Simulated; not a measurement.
These are results of DFT PBE, scalar-relativistic, plane waves, PAW, not measurements. Each cell gets a short relaxation within its symmetry: 420 eV, a coarse mesh through Γ, smearing of 0.2 eV, at most 16 steps to 0.08 eV/Å and 0.8 GPa. No spin polarisation. Energies are free energies per atom, good to about 0.1 eV/atom between metallic cells, end volumes are rough, and groups of ends are read at 0.1 Å.

These relaxed cells of PbW2 both derive from the bcc lattice, more or less distorted, and differ in how Pb and W are arranged on its sites.

Cell 1.

```cif
data_structure
_symmetry_space_group_name_H-M 'P-6m2'
_symmetry_Int_Tables_number 187
_cell_length_a 4.7642
_cell_length_b 4.7642
_cell_length_c 2.8505
_cell_angle_alpha 90.000
_cell_angle_beta 90.000
_cell_angle_gamma 120.000
_cell_volume 56.03
loop_
_atom_site_label
_atom_site_type_symbol
_atom_site_symmetry_multiplicity
_atom_site_Wyckoff_symbol
_atom_site_fract_x
_atom_site_fract_y
_atom_site_fract_z
_atom_site_occupancy
Pb1 Pb 1 b 0.00000 0.00000 0.50000 1
W1 W 1 c 0.33333 0.66667 0.00000 1
W2 W 1 f 0.66667 0.33333 0.50000 1
```

Cell 2.

```cif
data_structure
_symmetry_space_group_name_H-M 'P6/mmm'
_symmetry_Int_Tables_number 191
_cell_length_a 4.6225
_cell_length_b 4.6225
_cell_length_c 3.1407
_cell_angle_alpha 90.000
_cell_angle_beta 90.000
_cell_angle_gamma 120.000
_cell_volume 58.12
loop_
_atom_site_label
_atom_site_type_symbol
_atom_site_symmetry_multiplicity
_atom_site_Wyckoff_symbol
_atom_site_fract_x
_atom_site_fract_y
_atom_site_fract_z
_atom_site_occupancy
Pb1 Pb 1 a 0.00000 0.00000 0.00000 1
W1 W 2 d 0.33333 0.66667 0.50000 1
```

Problem. Which ordering is lower in energy, and by how much?

Solution. Cell 1 (P-6m2) is lower; cell 2 (P6/mmm) lies about 0.14 eV/atom higher. Cell 1, 18.7 Å³/atom: Pb has 3 W at 2.75 Å, 2 Pb at 2.85 Å and 6 W at 3.10 Å; around W on its first site lie 2 W at 2.85 Å, 6 Pb at 3.10 Å and 6 W at 3.10 Å; W on its second site is surrounded by 3 Pb at 2.75 Å, 2 W at 2.85 Å and 6 W at 3.10 Å. Cell 2, 19.4 Å³/atom: around Pb lie 12 W at 3.10 Å and 2 Pb at 3.14 Å; W has 3 W at 2.67 Å, 6 Pb at 3.10 Å and 2 W at 3.14 Å. Another cell of the search lies lower still, by about 0.46 eV/atom.

Spin–orbit coupling, which can matter for Pb and W, is left out. Cells relaxed within their symmetry can be saddle points. Other orderings may lie lower.

Cost: of two of the runs behind this (PBE cell relaxation; inputs of 3 atoms), the shorter took 19 s of wall time and the longer 32 s, on one thread of Arm Neoverse V1. Launch command: `dft run input.yaml --threads 1 --pin off --max-ram 2560MiB --backend cpu --events-out ev --progress --plain --runs-dir out`. The hosts were shared, so the times are rough. The program was a development build.
